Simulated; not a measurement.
Theory: DFT PBE, scalar-relativistic, plane waves, PAW. Settings: cutoff 420 eV, Γ-centred meshes spaced at most about 0.3 Å⁻¹, and about 0.25 Å⁻¹ or finer for metals (2π included), Gaussian smearing. Collinear spin in cells that started with moments and kept them past the coarse steps, no spin elsewhere.

All energies are static (0 K, no zero-point motion). All come from trial cells, and lower structures may exist.

Question: Order these relaxed structures of WCl5 by energy, lowest first, with the energy over the lowest of them.
A. Space group P6/mmm (No. 191), hexagonal, a = 5.825 Å, c = 4.799 Å. Around W lie 2 Cl at 2.40 Å; Cl on a site of symmetry 3m has 2 Cl at 2.38–2.42 Å; around Cl on a site of symmetry 6/mmm lie 2 W at 2.40 Å.
B. Space group I4/mmm (No. 139), tetragonal, a = 4.445 Å, c = 14.695 Å. W has 8 Cl at 2.74 Å and 4 Cl at 3.14 Å; around Cl on a site of symmetry 2mm lie 2 Cl at 2.74 Å, 2 W at 2.74 Å and 5 Cl at 3.14–3.21 Å; Cl on a site of symmetry 4/mmm has 8 Cl at 2.74 Å and 4 W at 3.14 Å.
C. Space group P-62m (No. 189), hexagonal, a = 7.952 Å, c = 2.942 Å. Around W lie 6 Cl at 2.38 Å and 2 W at 2.94 Å; around Cl on a site of symmetry m2m lie 2 W at 2.38 Å, 2 Cl at 2.94 Å, 2 Cl at 3.23 Å and 4 Cl at 3.45 Å; around Cl on a site of symmetry -6 lie 2 Cl at 2.94 Å and 6 Cl at 3.45 Å (long against covalent radii, as for large ions).

Answer: C (0 meV/atom), B (590 meV/atom), A (845 meV/atom). Forms: C P-62m, moments up to 0.0 μB; B I4/mmm, moments up to 1.3 μB; A P6/mmm, moments up to 2.2 μB. Counting Cl atoms around W (those within 1.25 times the shortest such distance or 1.15 times the sum of covalent radii, 1.27 where that leaves under three; a plus sign parts nearer from farther groups): C has W 6; B has W 8+4; A has W 2.

No dispersion correction is applied, so the spacing and binding between layers, chains or molecules are poorly described (P-62m, I4/mmm, P6/mmm), and this can change margins and order among such cells. These runs have no spin–orbit coupling, which can matter for W. Another magnetic order may lie lower. Cells relaxed within their symmetry can be saddle points. Some structure types and database cells were kept out of the candidates from the start, so a known form may be missing.

Time and hardware: 3 of the runs behind this (PBE cell relaxation; inputs of 6 atoms) took 89 s to 25 min of wall time each, on one thread of Intel Xeon at 2.5 GHz (Skylake/Cascade Lake). Launch command: `dft run input.yaml --threads 1 --pin off --max-ram 2560MiB --backend cpu --events-out ev --progress --plain --runs-dir out`. The hosts were shared, and the program was a development build.
